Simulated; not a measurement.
Elements on the sites of an ideal bcc lattice, at a guessed lattice constant:

```
Zn In Au
1.0
     6.76207    0.00000    0.00000
     0.00000    6.76207    0.00000
     0.00000    0.00000    6.76207
Zn In Au
6 4 6
Direct
  0.00000 0.00000 0.00000
  0.50000 0.00000 0.00000
  0.50000 0.50000 0.00000
  0.50000 0.00000 0.50000
  0.50000 0.50000 0.50000
  0.75000 0.25000 0.75000
  0.00000 0.50000 0.00000
  0.00000 0.00000 0.50000
  0.00000 0.50000 0.50000
  0.75000 0.75000 0.75000
  0.25000 0.25000 0.25000
  0.75000 0.25000 0.25000
  0.25000 0.75000 0.25000
  0.25000 0.25000 0.75000
  0.75000 0.75000 0.25000
  0.25000 0.75000 0.75000
```

Cell and atoms were relaxed without symmetry on coarser meshes and computed once more. Level of theory: DFT PBEsol, scalar-relativistic, plane waves, PAW.

Settings: cutoff 420 eV, Γ-centred mesh 6×5×5 on the computed 16-atom cell, Gaussian smearing of 0.10 eV; no spin polarisation.

The relaxation ran on 2×2×2 (shifted) and then 3×3×3 k points with a smearing of 0.1 eV, from sites shaken by 0.02 Å.

Task: What does the relaxation give?

Result: A volume of 18.03 Å³/atom and no gap on the mesh. It lies 0.11 eV/atom below the elements' standard states (static lattices, no corrections for gases). The atoms leave their sites by 0.53 Å (root mean square) and 0.90 Å at most, and the cell stretches by up to 10.5 % at fixed volume, so the lattice hasn't survived.

```yaml
crystal:
  lattice:
    - [6.61594, -0.34398, -0.25140]
    - [-0.39738, 6.65649, 0.36324]
    - [-0.29136, 0.36507, 6.59940]
  atoms:
    - { symbol: Zn, position: [0.07785, 0.98268, 0.04033] }
    - { symbol: Zn, position: [0.52418, 0.05040, 0.06664] }
    - { symbol: Zn, position: [0.51073, 0.45239, 0.97092] }
    - { symbol: Zn, position: [0.43750, 0.95481, 0.45396] }
    - { symbol: Zn, position: [0.49061, 0.55196, 0.54263] }
    - { symbol: Zn, position: [0.71617, 0.24014, 0.73777] }
    - { symbol: In, position: [0.98506, 0.44683, 0.98299] }
    - { symbol: In, position: [0.95897, 0.00940, 0.45995] }
    - { symbol: In, position: [0.03902, 0.51542, 0.49542] }
    - { symbol: In, position: [0.69852, 0.82126, 0.79478] }
    - { symbol: Au, position: [0.25548, 0.26373, 0.26072] }
    - { symbol: Au, position: [0.68272, 0.30403, 0.34042] }
    - { symbol: Au, position: [0.32986, 0.69410, 0.18343] }
    - { symbol: Au, position: [0.31106, 0.20479, 0.72086] }
    - { symbol: Au, position: [0.77247, 0.72914, 0.20847] }
    - { symbol: Au, position: [0.21070, 0.78339, 0.76282] }
```

The final mesh leaves forces up to 0.12 eV/Å and stresses up to 0.7 GPa: the relaxation ran on a coarser mesh, so the cell's shape, its bonds and its energy belong partly to that mesh.

Spin-orbit coupling is left out, which matters for the bands of heavy elements.

Cost: 2 runs of about 21 core-minutes in all (earlier runs that led there not counted), on Arm Neoverse V1 (shared hosts).